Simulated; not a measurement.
Computed with DFT PBE, scalar-relativistic, plane waves, PAW. All cells share a 420 eV cutoff and Γ-centred k meshes spaced at most about 0.3 Å⁻¹ (about 0.25 or finer for metals, 2π included). No spin polarisation in the final relaxations.

Each of these unrelaxed guesses is relaxed in cell and atoms within its symmetry. A guess keeps its type if space group and coordination stay and the shape of the cell changes little (axis ratios within about 15 %, angles within 6°); the volume may change.

1. La2ZrO3

```
La Zr O
1.0
     2.47653   -3.46759    0.00000
     2.47653    3.46759    0.00000
     0.00000    0.00000    6.71798
La Zr O
2 1 3
Direct
  0.76006 0.23994 0.00000
  0.23994 0.76006 0.00000
  0.00000 0.00000 0.50000
  0.50000 0.50000 0.09933
  0.50000 0.50000 0.90067
  0.50000 0.50000 0.50000
```

2. AlIn3Sb4

```
Al In Sb
1.0
     4.21976    0.00000    0.00000
     0.00000    4.21976    0.00000
     0.00000    0.00000   11.93530
Al In Sb
1 3 4
Cartesian
  2.1099 2.1099 0.0000
  0.0000 0.0000 8.9515
  0.0000 0.0000 2.9838
  2.1099 2.1099 5.9676
  2.1099 0.0000 10.4434
  0.0000 2.1099 1.4919
  2.1099 0.0000 4.4757
  0.0000 2.1099 7.4596
```

3. Ga3As2P

```
Ga P As
1.0
    -1.93745    1.93745    8.21992
     1.93745   -1.93745    8.21992
     1.93745    1.93745   -8.21992
Ga P As
3 1 2
Direct
  0.00000 0.00000 0.00000
  0.66667 0.66667 0.00000
  0.33333 0.33333 0.00000
  0.25000 0.75000 0.50000
  0.58333 0.08333 0.50000
  0.91667 0.41667 0.50000
```

Problem. Which guesses survive the relaxation?

Solution. Guesses 2 and 3 keep their type.

```json
{"guess": "1", "kept": "no", "start group": "Cmmm", "end group": "Cmmm", "V start (Å³/atom)": "19.2", "V end": "32.7", "b/a and c/a, end over start": "2.55, 1.58", "nearest neighbours start": "La 2, O 1/4, Zr 2", "nearest neighbours end": "La 5, O 2/6, Zr 2"}
{"guess": "2", "kept": "yes", "start group": "P-4m2", "end group": "P-4m2", "V start (Å³/atom)": "26.6", "V end": "34.8", "b/a and c/a, end over start": "1.00, 1.00", "nearest neighbours start": "Al 4, In 4, Sb 4", "nearest neighbours end": "Al 4, In 4, Sb 4"}
{"guess": "3", "kept": "yes", "start group": "I-4m2", "end group": "I-4m2", "V start (Å³/atom)": "20.6", "V end": "22.7", "b/a and c/a, end over start": "1.00, 1.00", "nearest neighbours start": "As 4, Ga 4, P 4", "nearest neighbours end": "As 4, Ga 4, P 4"}
```

Neighbours count within 15 % of an atom's shortest distance; end groups are read at 0.02 Å (0.05 Å in metals).

These runs have no spin–orbit coupling, which can matter for Sb. A magnetic state wasn't ruled out in cells without spin, among them La2ZrO3 Cmmm. Cells relaxed within their symmetry can be saddle points.

In counts of neighbours, a slash parts the counts of unlike sites.

Timing: 3 of the runs behind this (PBE cell relaxation; inputs of 6 to 8 atoms) needed 2.2 to 6.6 min of wall time each, on one thread of Arm Neoverse V1 or Intel Xeon 6975P-C (Granite Rapids). Launch command: `dft run input.yaml --threads 1 --pin off --max-ram 2560MiB --backend cpu --events-out ev --progress --plain --runs-dir out`. The hosts were shared, and the program was a development build.
